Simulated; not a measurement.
# BaGa2S2: competing structures

Computed with DFT PBE, scalar-relativistic, plane waves, PAW. All cells share a 420 eV cutoff and Γ-centred k meshes spaced at most about 0.3 Å⁻¹ (about 0.25 or finer for metals, 2π included). No spin polarisation.

The zero of energy is the elements' standard structures at the same level; no fitted shifts are applied.

These are static total energies at zero pressure. The comparison covers the computed candidates alone. No dispersion correction is applied, so the spacing and binding between layers, chains or molecules are poorly described (P6_3/mmc), and this can change margins and order among such cells. Kohn–Sham gaps at this level usually fall short of measured ones. A magnetic state wasn't ruled out in cells without spin, among them C2/m, Cmmm. The reference form of S is held partly by dispersion forces, which this level lacks.

Invented guesses were relaxed alike, and ends that match in structure were merged. ΔE counts from the first row. Coordination counts S atoms around Ba and Ga (those within 1.25 times the shortest such distance or 1.15 times the sum of covalent radii; a plus sign parts nearer from farther groups; the shortest distance is added where it is long for a bond).

```csv
#,reached from,type and space group,atoms,Å³/atom,coordination,ΔE (meV/atom),gap on mesh (eV)
1,"a relaxed cell, shaken at random and relaxed again",Cm (No. 8),5,27.4,"Ba 6, Ga 2",0,0.44
2,random cell,C2/m (No. 12),5,28.4,"Ba 4, Ga 2",98,0.00
3,random cell,Cmmm (No. 65),5,28.8,"Ba 4, Ga 2",108,0.00
4,EuIn2P2 type (P6_3/mmc),P6_3/mmc (No. 194),10,32.3,"Ba 6, Ga 3 from 2.8 Å",186,1.36
5,MgAl2C2 type (P-3m1),P-3m1 (No. 164),5,27.3,"Ba 6, Ga 1+3",222,0.76
```

The lowest: Space group Cm (No. 8), monoclinic, a = 8.999 Å, b = 7.450 Å, c = 4.674 Å, β = 119.0°. Around Ba lie 6 S at 3.22–3.25 Å, 1 Ga at 3.51 Å and 7 Ga at 3.90–4.11 Å; Ga on its first site is surrounded by 2 S at 2.47 Å, 2 Ga at 2.52–2.53 Å, 2 S at 3.46 Å, 1 Ba at 3.51 Å and 3 Ba at 3.90–4.07 Å; Ga on its second site is surrounded by 2 S at 2.43 Å, 2 Ga at 2.52–2.53 Å, 2 S at 3.66 Å and 4 Ba at 3.95–4.11 Å; S has 2 Ga at 2.43–2.47 Å and 3 Ba at 3.22–3.25 Å. Its energy over the elements is −1.053 eV/atom. Whether it is stable depends on the other phases of the system, which aren't compared here. An observed structure of this formula, if there is one, may be missing.

```yaml
crystal:
  lattice:
    - [4.49969, -3.72509, 0.00000]
    - [4.49969, 3.72509, 0.00000]
    - [-2.26750, 0.00000, 4.08720]
  atoms:
    - { symbol: Ba, position: [0.94332, 0.94332, 0.58985] }
    - { symbol: Ga, position: [0.56678, 0.56678, 0.83367] }
    - { symbol: Ga, position: [0.44496, 0.44496, 0.21929] }
    - { symbol: S, position: [0.01494, 0.53221, 0.92618] }
    - { symbol: S, position: [0.53221, 0.01494, 0.92618] }
```

The second: Space group C2/m (No. 12), monoclinic, a = 8.753 Å, b = 7.610 Å, c = 4.602 Å, β = 112.1°. Ba has 4 S at 3.15 Å; Ga has 2 S at 2.44 Å and 2 Ga at 2.47–2.59 Å; around S lie 2 Ga at 2.44 Å and 2 Ba at 3.15 Å. Counting S atoms around Ba and Ga, the first has Ba 6, Ga 2 and the second has Ba 4, Ga 2. Cells relaxed within their symmetry can be saddle points.

```
Ba Ga S
1.0
     4.37637   -3.80517    0.00000
     4.37637    3.80517    0.00000
    -1.73214    0.00000    4.26378
Ba Ga S
1 2 2
Direct
  0.00000 0.00000 0.50000
  0.43560 0.43560 0.19694
  0.56440 0.56440 0.80306
  0.50000 0.00000 0.00000
  0.00000 0.50000 0.00000
```

Some types were kept out of the candidates beforehand, so the set may lack a known form.
